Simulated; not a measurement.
Method: DFT PBE, scalar-relativistic, plane waves, PAW. Settings: cutoff 420 eV, Γ-centred meshes spaced at most about 0.3 Å⁻¹, and about 0.25 Å⁻¹ or finer for metals (2π included), Gaussian smearing. Spin is collinear.

Temperature and zero-point effects are left out.

Compare these two cells of Na4RuO, each relaxed at this level.

A. (parallel moments up to 1.7 μB)

```
CELL_PARAMETERS angstrom
4.00382 0.00000 0.00000
0.00000 4.00382 0.00000
0.00000 0.00000 7.38734
ATOMIC_POSITIONS crystal
Na 0.50000 0.00000 0.69161
Na 0.00000 0.50000 0.30839
Na 0.50000 0.00000 0.30839
Na 0.00000 0.50000 0.69161
Ru 0.00000 0.00000 0.00000
O 0.50000 0.50000 0.50000
```

B. (opposed, unequal moments (Ru +1.2, O -0.3 μB) on the magnetic atoms; signs in the order of the file 0 0 0 0 + −)

```
CELL_PARAMETERS angstrom
2.91334 0.00000 0.00000
0.00000 2.91334 0.00000
0.00000 0.00000 14.43883
ATOMIC_POSITIONS crystal
Na 0.50000 0.50000 0.15659
Na 0.00000 0.00000 0.58229
Na 0.00000 0.00000 0.41771
Na 0.50000 0.50000 0.84341
Ru 0.00000 0.00000 0.00000
O 0.50000 0.50000 0.50000
```

Problem. Which is lower in energy, and by how much?

Solution. B is lower, by 185 meV/atom. A has space group P4/mmm (No. 123), 19.7 Å³/atom and no gap on its mesh; B has space group P4/mmm (No. 123), 20.4 Å³/atom and no gap. Counting Na or Ru atoms around O (for each partner element, those within 1.25 times its shortest distance or 1.15 times the sum of covalent radii, where it is the nearest in units of that sum or under 1.3), A and B both have O 8. Their magnetic states differ too, which can make part of the margin. The lower one is the more open, so pressure narrows the difference. Both come from invented guesses.

Another magnetic order may lie lower. Cells relaxed within their symmetry can be saddle points.
